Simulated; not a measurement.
Input

```yaml
crystal:
  lattice:
    - [3.7553415662, 0.0, 0.0]
    - [-1.8776707831, 3.2522211963, 0.0]
    - [0.0, 0.0, 6.0348259169]
  atoms:
    - { symbol: Ho, position: [0.3333333333, 0.6666666667, 0.25], spin: 4.21 }
    - { symbol: Ho, position: [0.6666666667, 0.3333333333, 0.75], spin: 4.21 }
hamiltonian:
  xc: r2scan
  pseudopotentials:
    kind: paw
    paw:
      Ho: "pseudopotentials/Ho.paw"
basis:
  ecutwfc: 500
  fft_grid_basis: typed
kpoints:
  mp_grid: { grid: [13, 13, 7], shift: [0, 0, 0] }
magnetization:
  spin_polarized: true
scf:
  occupations: { method: fermi_dirac, width: 0.05 }
output:
  stress: true
```

Terminal output

```
Warning: where an SCF of this run starts from atoms to list the orders of its open shells, Ho (sites 0, 1, from 0) starts with 3.52 μB on its 4f shell and 0.52 μB on its 5d shell, in the place of the 4.21 μB that the deck gives it: its open shells can hold no more by Hund's first rule. To start from spheres of the given moment, type scf.initial_density.shell_occupations: []
Engine: dft, x86_64-unknown-linux-gnu
Pseudopotentials: kind: paw
Pseudopotential: Ho, paw, valence charge 21, recommended cutoff 500 eV (meta_gga) 
Functional definition: r2SCAN
  parameter k0 = 0.174
  parameter k1 = 0.065
  parameter a1 = 4.9479
  exchange = r2scan_x(k0 = k0, k1 = k1, a1 = a1)
  correlation = r2scan_c
Crystal: 2 atoms, lattice volume = 73.705 Å³
Basis set: ecut = 500 eV, 1811 PW (Γ), exchange–correlation on 120×120×180 points (64 copies of the dense FFT grid, shifted against one another)
Bands: 31, of which v1, the nominal top of the filled ones, is band 21 counted from 1 (20 counted from 0)
Symmetry: 24 space group operations
Space group: P63/mmc (ITA 194), of the structure as read, at distance tolerance 4.2e-5 Å
Magnetic group: BNS 194.263 (UNI 1493), of the structure as read, at distance tolerance 4.2e-5 Å
k-points: 84 of 1183
Non-local potential: Ho, projectors of the file, l = 0: 3, l = 1: 2, l = 2: 2, l = 3: 3
PAW form: soft (Blöchl's): semilocal exchange-correlation on the pseudo side does not see the compensation charge
PAW frozen core: Ho, regenerated for the run's functional (the file was generated under x = pbe(κ = 0.804, μ = 0.2195149727645171), c = pbe(β = 0.06672455060314922))
PAW one-centre angular grid: Ho, 2702 points (default); XC on 160 Gauss nodes
Initial density: superposition of atomic densities (chi_scale 0.1, normalization cell)
Starting moments: Σ|m| = 8.42 μB on 2 of 2 sites
Initial wavefunctions: pseudopotential atomic-orbital guess
Functional: x = r2scan, c = r2scan; τ floored in thin density (d = 2e-4 eV/Å³)
iter 1 solved again at ethr=5.43e-4 eV; its pass at ethr=3.10e-3 eV (dr2=2.28e-1 eV) is discarded
SCF iter   1: F=—  HF=-22659.181494 eV  |F-HF|=—  |Δ(HF+E_count)|=         —  Δρ=2.49e-2 (↑9.91e-3 ↓2.49e-2)  dr2=2.18e-1  dr2_τ=9.28e-3  dr2_m=1.56e-1  M=7.825 μB ∫|m|=7.825 μB  β_m=1.00  ethr=5.43e-4  ⟨swp⟩=2.2  Hψ=27691  notcnv=0
Mixer restart at iter 1: flushing history
spin=Collinear: Kerker preconditioning applied to the charge; magnetization (m = ρ↑ − ρ↓) channel mixes plain (no charge-response kernel on spin).
...
spin=Collinear: Kerker preconditioning applied to the charge; magnetization (m = ρ↑ − ρ↓) channel mixes plain (no charge-response kernel on spin).
SCF iter   2: F=—  HF=-22663.839696 eV  |F-HF|=—  |Δ(HF+E_count)|=   5.58e-2  Δρ=3.44e-3 (↑2.13e-3 ↓3.44e-3)  dr2=1.82e-2  dr2_τ=1.28e-4  dr2_m=3.81e-4  M=9.044 μB ∫|m|=9.095 μB  ethr=2.38e-6  ⟨swp⟩=1.5  Hψ=72126  notcnv=0
SCF iter   3: F=—  HF=-22663.841772 eV  |F-HF|=—  |Δ(HF+E_count)|=   2.08e-3  Δρ=1.37e-3 (↑2.78e-4 ↓1.37e-3)  dr2=1.44e-3  dr2_τ=9.41e-6  dr2_m=3.09e-4  M=8.910 μB ∫|m|=8.969 μB  ethr=2.38e-6  ⟨swp⟩=1.0  Hψ=37499  notcnv=0
SCF iter   4: F=—  HF=-22663.842175 eV  |F-HF|=—  |Δ(HF+E_count)|=   4.02e-4  Δρ=2.66e-4 (↑7.57e-5 ↓2.66e-4)  dr2=3.71e-5  dr2_τ=8.81e-7  dr2_m=1.06e-5  M=8.893 μB ∫|m|=8.955 μB  ethr=2.38e-6  ⟨swp⟩=1.1  Hψ=34043  notcnv=0
SCF iter   5: F=—  HF=-22663.843435 eV  |F-HF|=—  |Δ(HF+E_count)|=   1.26e-3  Δρ=1.62e-4 (↑6.41e-5 ↓1.62e-4)  dr2=1.77e-5  dr2_τ=2.55e-7  dr2_m=6.27e-6  M=8.893 μB ∫|m|=8.955 μB  ethr=2.78e-7  ⟨swp⟩=1.7  Hψ=40347  notcnv=0
SCF iter   6: F=—  HF=-22663.847228 eV  |F-HF|=—  |Δ(HF+E_count)|=   3.79e-3  Δρ=1.45e-4 (↑1.45e-4 ↓1.38e-4)  dr2=1.25e-5  dr2_τ=1.30e-6  dr2_m=7.49e-6  M=8.898 μB ∫|m|=8.964 μB  ethr=8.95e-8  ⟨swp⟩=1.3  Hψ=49076  notcnv=0
SCF iter   7: F=—  HF=-22663.847798 eV  |F-HF|=—  |Δ(HF+E_count)|=   5.71e-4  Δρ=8.26e-5 (↑5.63e-5 ↓8.26e-5)  dr2=2.91e-6  dr2_τ=2.06e-7  dr2_m=1.99e-6  M=8.903 μB ∫|m|=8.971 μB  ethr=5.99e-8  ⟨swp⟩=1.9  Hψ=43750  notcnv=0
SCF iter   8: F=—  HF=-22663.847904 eV  |F-HF|=—  |Δ(HF+E_count)|=   1.06e-4  Δρ=8.13e-5 (↑2.10e-5 ↓8.13e-5)  dr2=4.53e-6  dr2_τ=4.10e-8  dr2_m=1.01e-6  M=8.905 μB ∫|m|=8.974 μB  ethr=2.21e-8  ⟨swp⟩=1.3  Hψ=38121  notcnv=0
SCF iter   9: F=—  HF=-22663.847926 eV  |F-HF|=—  |Δ(HF+E_count)|=   2.20e-5  Δρ=5.03e-5 (↑1.14e-5 ↓5.03e-5)  dr2=1.31e-6  dr2_τ=8.50e-9  dr2_m=4.99e-7  M=8.904 μB ∫|m|=8.973 μB  ethr=2.64e-8  ⟨swp⟩=1.1  Hψ=34435  notcnv=0
SCF iter  10: F=—  HF=-22663.847930 eV  |F-HF|=—  |Δ(HF+E_count)|=   3.88e-6  Δρ=1.53e-5 (↑4.63e-6 ↓1.53e-5)  dr2=1.88e-7  dr2_τ=8.52e-10  dr2_m=2.89e-8  M=8.903 μB ∫|m|=8.972 μB  ethr=7.53e-9  ⟨swp⟩=1.4  Hψ=33612  notcnv=0
SCF iter  11: F=-22663.847931 eV  HF=-22663.847931 eV  |F-HF|=1.06e-9  |Δ(HF+E_count)|=   9.86e-7  Δρ=5.37e-6 (↑2.03e-6 ↓5.37e-6)  dr2=1.69e-8  dr2_τ=4.30e-10  dr2_m=6.77e-9  M=8.904 μB ∫|m|=8.972 μB  ethr=2.38e-10  ⟨swp⟩=1.7  Hψ=36105  notcnv=0
SCF iter  12: F=-22663.847931 eV  HF=-22663.847931 eV  |F-HF|=1.14e-9  |Δ(HF+E_count)|=  6.91e-11  Δρ=5.37e-6 (↑2.05e-6 ↓5.37e-6)  dr2=1.71e-8  dr2_τ=4.32e-10  dr2_m=6.75e-9  M=8.904 μB ∫|m|=8.972 μB  ethr=4.04e-11  ⟨swp⟩=2.0  Hψ=43290  notcnv=0
SCF 2 converged in 12 iterations: F = -22663.847931 eV  dr2 = 1.71e-8
iter 1 solved again at ethr=4.06e-11 eV; its pass at ethr=3.10e-3 eV (dr2=1.71e-8 eV) is discarded
SCF iter   1: F=-22663.847931 eV  HF=-22663.847931 eV  |F-HF|=1.16e-9  |Δ(HF+E_count)|=         —  Δρ=5.37e-6 (↑2.06e-6 ↓5.37e-6)  dr2=1.71e-8  dr2_τ=4.34e-10  dr2_m=6.76e-9  M=8.904 μB ∫|m|=8.972 μB  β_m=1.20  ethr=4.06e-11  ⟨swp⟩=1.9  Hψ=55998  notcnv=0
spin=Collinear: Kerker preconditioning applied to the charge; magnetization (m = ρ↑ − ρ↓) channel mixes plain (no charge-response kernel on spin).
SCF iter   2: F=-22663.847931 eV  HF=-22663.847931 eV  |F-HF|=6.18e-11  |Δ(HF+E_count)|=   3.34e-9  Δρ=2.06e-6 (↑2.06e-6 ↓1.45e-6)  dr2=8.19e-9  dr2_τ=6.99e-11  dr2_m=1.58e-10  M=8.904 μB ∫|m|=8.972 μB  ethr=4.06e-11  ⟨swp⟩=4.9  Hψ=35392  notcnv=0
SCF 3 converged in 2 iterations: F = -22663.847931 eV  dr2 = 8.19e-9
Symmetry: 2 space group operations
k-points: 322 of 1183 (time reversal used)
iter 1 solved again at ethr=1.95e-11 eV; its pass at ethr=2.38e-6 eV (dr2=8.17e-9 eV) is discarded
SCF iter   1: F=-22663.847931 eV  HF=-22663.847931 eV  |F-HF|=9.46e-11  |Δ(HF+E_count)|=         —  Δρ=2.06e-6 (↑2.06e-6 ↓1.45e-6)  dr2=8.17e-9  dr2_τ=6.98e-11  dr2_m=1.58e-10  M=8.904 μB ∫|m|=8.972 μB  ethr=1.95e-11  ⟨swp⟩=1.0  Hψ=107710  notcnv=0
spin=Collinear: Kerker preconditioning applied to the charge; magnetization (m = ρ↑ − ρ↓) channel mixes plain (no charge-response kernel on spin).
SCF iter   2: F=-22663.443291 eV  HF=-22663.949217 eV  |F-HF|=5.06e-1  |Δ(HF+E_count)|=   1.01e-1  Δρ=2.85e-2 (↑3.49e-3 ↓2.85e-2)  dr2=4.82e-1  dr2_τ=2.83e-4  dr2_m=1.40e-1  M=8.407 μB ∫|m|=8.499 μB  ethr=2.38e-6  ⟨swp⟩=1.7  Hψ=117725  notcnv=0
```

The run was cut off at its time limit.

The f occupation was not exhaustively searched.

Run time: the r2SCAN equation of state behind this (2 atoms in its input) was stopped at its time limit after 9.2 min of wall time on 4 threads (processor not recorded). The program was a development build.
